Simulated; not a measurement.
# An added H started as a split pair with an O atom in rocksalt MgO, 65 atoms, charge +1

All numbers come from an electronic-structure code (PAW, plane waves, no spin–orbit coupling) at the single k point (¼, ¼, ¼) without its symmetry partners. The atoms were relaxed with PBEsol in a fixed cell; other functionals are single points on those atoms unless said otherwise. The valence top and gap of the host come from its small cell on a dense mesh, with the band extrema sought between the mesh points, lined up by the mean potential, PBEsol gap 4.62 eV, HSE06 gap 6.46 eV. The charge correction uses an assumed dielectric constant of 9.8.

Cell: a = 8.429 Å, b = 8.429 Å, c = 8.429 Å, α = 90.00°, β = 90.00°, γ = 90.00°.

Nearest atoms after relaxation, from the placed atom (for vacancies from the middle of the vacant sites): O at 0.99 Å, Mg at 1.93 Å, Mg at 1.93 Å, Mg at 1.93 Å, O at 2.17 Å, O at 2.18 Å, O at 2.18 Å, Mg at 2.63 Å.

Chemical potentials μ are those of reference phases of the elements at zero temperature by the same functional (the usual solids, diamond for C, grey Sn, and the molecules H2, N2, O2, F2, Cl2, Br2 and S8).

| functional | E(defect) − E(host) − Σ nμ + q·E_VBM (eV) | monopole (eV) | alignment (eV) | formation energy at E_F = VBM (eV) | moment (μB) | wall time, shared host |
| --- | --- | --- | --- | --- | --- | --- |
| PBEsol | -0.77 | 0.25 | -0.06 | -0.58 | 0 (no spin) | 13 s on NVIDIA H100 (relaxation) |

Problem. Estimate the formation energy and moment that HSE06 gives on these atoms.

Solution. -1.50 eV at E_F = VBM (-1.69 eV before the monopole term 0.25 eV and the alignment -0.06 eV), moment 0 (no spin).

Problem. How does the monopole term follow by hand for this cubic cell?

Solution. q²·α·e²/(4πε₀)/(2εL) with the Madelung constant α = 2.837 and e²/4πε₀ = 14.40 eV·Å: 1 × 2.837 × 14.40 / (2 × 9.8 × 8.429) = 0.25 eV.

HSE06 one-electron levels near the gap (the ten most localised at most), from the host's valence top, not corrected for the charge's images:

```tsv
level (eV)	spin	filling	atoms sharing it	element of the atom with most weight
-0.04	both	2.00	33.2	spread
-0.02	both	2.00	33.8	spread
```

All elements are taken at their own reference at once; growth conditions shift these energies, within the limits that competing phases set.

One k point and a cell of this size can leave errors of several tenths of an eV in such numbers.
